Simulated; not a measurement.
Method: DFT PBE, scalar-relativistic, plane waves, PAW. All cells share a 420 eV cutoff and Γ-centred k meshes spaced at most about 0.3 Å⁻¹ (2π included). No spin polarisation.

All energies are static (0 K, no zero-point motion).

Compare these two cells of Na₂MnAlC₆N₆, each relaxed at this level.

1.

Space group Fm-3m (No. 225). a = 10.287 Å, b = 10.287 Å, c = 10.287 Å, α = 90.00°, β = 90.00°, γ = 90.00°
| atom | site | symmetry | x | y | z |
| --- | --- | --- | --- | --- | --- |
| Na | 8c | -43m | 0.2500 | 0.7500 | 0.7500 |
| Mn | 4b | m-3m | 0.5000 | 0.0000 | 0.0000 |
| Al | 4a | m-3m | 0.0000 | 0.0000 | 0.0000 |
| C | 24e | 4m.m | 0.2011 | 0.0000 | 0.0000 |
| N | 24e | 4m.m | 0.3156 | 0.0000 | 0.0000 |

2.

Space group Fm-3m (No. 225). a = 10.066 Å, b = 10.066 Å, c = 10.066 Å, α = 90.00°, β = 90.00°, γ = 90.00°
| atom | site | symmetry | x | y | z |
| --- | --- | --- | --- | --- | --- |
| Na | 8c | -43m | 0.2500 | 0.7500 | 0.7500 |
| Mn | 4a | m-3m | 0.0000 | 0.0000 | 0.0000 |
| Al | 4b | m-3m | 0.5000 | 0.0000 | 0.0000 |
| C | 24e | 4m.m | 0.1873 | 0.0000 | 0.0000 |
| N | 24e | 4m.m | 0.3050 | 0.0000 | 0.0000 |

Problem. Which arrangement of the elements on these sites is preferred, and by what margin?

Solution. Cell 2 is lower, by 220 meV/atom. The two share one framework of sites and differ in which element sits where. Cell 1 has space group Fm-3m (No. 225), 17.0 Å³/atom and a gap of 0.72 eV on its mesh; cell 2 has space group Fm-3m (No. 225), 15.9 Å³/atom and a gap of 1.61 eV. The shortest distance is 1.18 Å (C–N) in cell 1 and 1.18 Å (C–N) in cell 2. The denser one is the lower, and pressure would at first widen the difference. In cell 1, Na has 12 C at 3.67 Å and 12 N at 3.70 Å (long against the sum of covalent radii); Mn has 6 N at 1.90 Å; Al has 6 C at 2.07 Å; C is surrounded by 1 N at 1.18 Å, 1 Al at 2.07 Å, 4 C at 2.93 Å, 1 Mn at 3.08 Å, 4 N at 3.61 Å and 4 Na at 3.67 Å; around N lie 1 C at 1.18 Å, 1 Mn at 1.90 Å, 4 N at 2.68 Å, 1 Al at 3.25 Å, 4 C at 3.61 Å and 4 Na at 3.70 Å. In cell 2, around Na lie 12 N at 3.60 Å and 12 C at 3.61 Å (long against the sum of covalent radii); Mn is surrounded by 6 C at 1.89 Å; around Al lie 6 N at 1.96 Å; around C lie 1 N at 1.18 Å, 1 Mn at 1.89 Å, 4 C at 2.67 Å, 1 Al at 3.15 Å, 4 N at 3.60 Å, 4 Na at 3.61 Å and 4 N at 3.71 Å; around N lie 1 C at 1.18 Å, 1 Al at 1.96 Å, 4 N at 2.78 Å, 1 Mn at 3.07 Å, 4 Na at 3.60 Å, 4 C at 3.60 Å and 4 C at 3.71 Å. Both come from invented guesses.

Kohn–Sham gaps at this level usually fall short of measured ones. Cells relaxed within their symmetry can be saddle points.
